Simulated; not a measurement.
Level of theory: DFT PBE, scalar-relativistic, plane waves, PAW. Settings: cutoff 420 eV, Γ-centred meshes spaced at most about 0.3 Å⁻¹, and about 0.25 Å⁻¹ or finer for metals (2π included), Gaussian smearing. No spin polarisation.

Temperature and zero-point effects are left out.

Question: Which of these relaxed structures of ZnGa2O2 is the lowest in energy?
A.

```
Zn Ga O
1.0
    -3.37065    3.37065    3.77254
     3.37065   -3.37065    3.77254
     3.37065    3.37065   -3.77254
Zn Ga O
2 4 4
Direct
  0.25000 0.25000 0.00000
  0.75000 0.75000 0.00000
  0.84172 0.34172 0.18344
  0.34172 0.15828 0.50000
  0.15828 0.65828 0.81656
  0.65828 0.84172 0.50000
  0.36404 0.86404 0.22809
  0.86404 0.63596 0.50000
  0.63596 0.13596 0.77191
  0.13596 0.36404 0.50000
```

B.

```
Zn Ga O
1.0
    -2.70522    2.70522    9.18214
     2.70522   -2.70522    9.18214
     2.70522    2.70522   -9.18214
Zn Ga O
2 4 4
Cartesian
  0.0000 0.0000 0.0000
  0.0000 2.7052 4.5911
  0.0000 1.3526 2.2955
  -1.3526 2.7052 6.8866
  1.3526 2.7052 6.8866
  0.0000 4.0578 2.2955
  0.0000 0.0000 14.7693
  0.0000 2.7052 0.9961
  0.0000 0.0000 3.5950
  0.0000 2.7052 8.1860
```

C.

```
Zn Ga O
1.0
     4.28304    0.00000    0.00000
    -2.14152    3.70922    0.00000
     0.00000    0.00000    6.23491
Zn Ga O
1 2 2
Direct
  0.00000 0.00000 0.00000
  0.33333 0.66667 0.50000
  0.66667 0.33333 0.50000
  0.00000 0.00000 0.71616
  0.00000 0.00000 0.28384
```

Answer: A. The next of these, B, lies 160 meV/atom higher. Forms: A I4/mcm; B I4_1/amd; C P6/mmm. Counting O atoms around Ga and Zn (those within 1.25 times the shortest such distance or 1.15 times the sum of covalent radii; a plus sign parts nearer from farther groups; the shortest distance is added where it is long for a bond): A has Zn 8 from 3.2 Å, Ga 3; B has Zn 4+2 from 2.9 Å, Ga 2; C has Zn 2, Ga 6 from 2.8 Å. All come from invented guesses.

Weakly bound directions are ill-defined at this level, which has no dispersion term (I4/mcm, P6/mmm), and this can change margins and order among such cells. Cells relaxed within their symmetry can be saddle points. Some types were kept out of the candidates beforehand, so the set may lack a known form.
